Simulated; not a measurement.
Theory: DFT PBE, scalar-relativistic, plane waves, PAW. Settings: cutoff 420 eV, Γ-centred meshes spaced at most about 0.3 Å⁻¹, and about 0.25 Å⁻¹ or finer for metals (2π included), Gaussian smearing. No spin polarisation.

These are static total energies at zero pressure.

Two relaxed structures of Al₃Sb₂P:

A.

```
CELL_PARAMETERS angstrom
2.57894 1.48895 5.51201
-2.57894 1.48895 5.51201
0.00000 -2.97791 5.51201
ATOMIC_POSITIONS crystal
Al 0.84614 0.84614 0.84614
Al 0.15386 0.15386 0.15386
Al 0.50000 0.50000 0.50000
Sb 0.32997 0.32997 0.32997
Sb 0.67003 0.67003 0.67003
P 0.00000 0.00000 0.00000
```

B.

```
CELL_PARAMETERS angstrom
1.70301 -10.97804 0.00000
1.70301 10.97804 0.00000
0.00000 0.00000 3.56391
ATOMIC_POSITIONS crystal
Al 0.50000 0.50000 0.50000
Al 0.29926 0.70074 0.00000
Al 0.70074 0.29926 0.00000
Sb 0.12603 0.87397 0.50000
Sb 0.87397 0.12603 0.50000
P 0.00000 0.00000 0.00000
```

Question: Which is lower in energy, and by how much?

Answer: They are level within the accuracy (3 meV/atom apart, with B the lower in these runs). A has space group R-3m (No. 166), 21.2 Å³/atom and no gap on its mesh; B has space group Cmmm (No. 65), 22.2 Å³/atom and no gap. Counting P or Sb atoms around Al (for each partner element, those within 1.25 times its shortest distance or 1.15 times the sum of covalent radii, where it is the nearest in units of that sum or under 1.3; a plus sign parts groups by distance over the sum of covalent radii; a slash parts the counts of unlike sites), A has Al 2 and B has Al 4/4+4. A holds Sb–Sb nets (shortest 2.98 Å); in B the shortest Sb–Sb distance is 3.41 Å, near bonding range too. Even the lower one lies +0.17 eV/atom against the reference forms of the elements (uncorrected), so neither is stable at this level. In A, around Al on a site of symmetry 3m lie 1 P at 2.54 Å, 1 Sb at 2.91 Å and 6 Al at 2.99–3.01 Å; Sb has 2 Al at 2.81–2.91 Å, 3 P at 2.98 Å and 3 Sb at 2.98 Å; around P lie 2 Al at 2.54 Å and 6 Sb at 2.98 Å; 1 more site not described. In B, around Al on a site of symmetry mmm lie 4 P at 2.46 Å and 4 Sb at 3.25 Å; Sb is surrounded by 4 Al at 2.96 Å, 2 Al at 3.25 Å, 2 P at 3.29 Å and 4 Sb at 3.41–3.56 Å; around P lie 4 Al at 2.46 Å and 4 Sb at 3.29 Å; 1 more site not described. Both come from invented guesses. The lowest form computed isn't among them: it has space group P4mm (No. 99), 23.8 Å³/atom and lies 95 meV/atom below the best shown.

For metals, differences of a few meV/atom aren't resolved. Spin–orbit coupling, which can matter for Sb, is left out. Cells relaxed within their symmetry can be saddle points. Some types were kept out of the candidates beforehand, so the set may lack a known form.
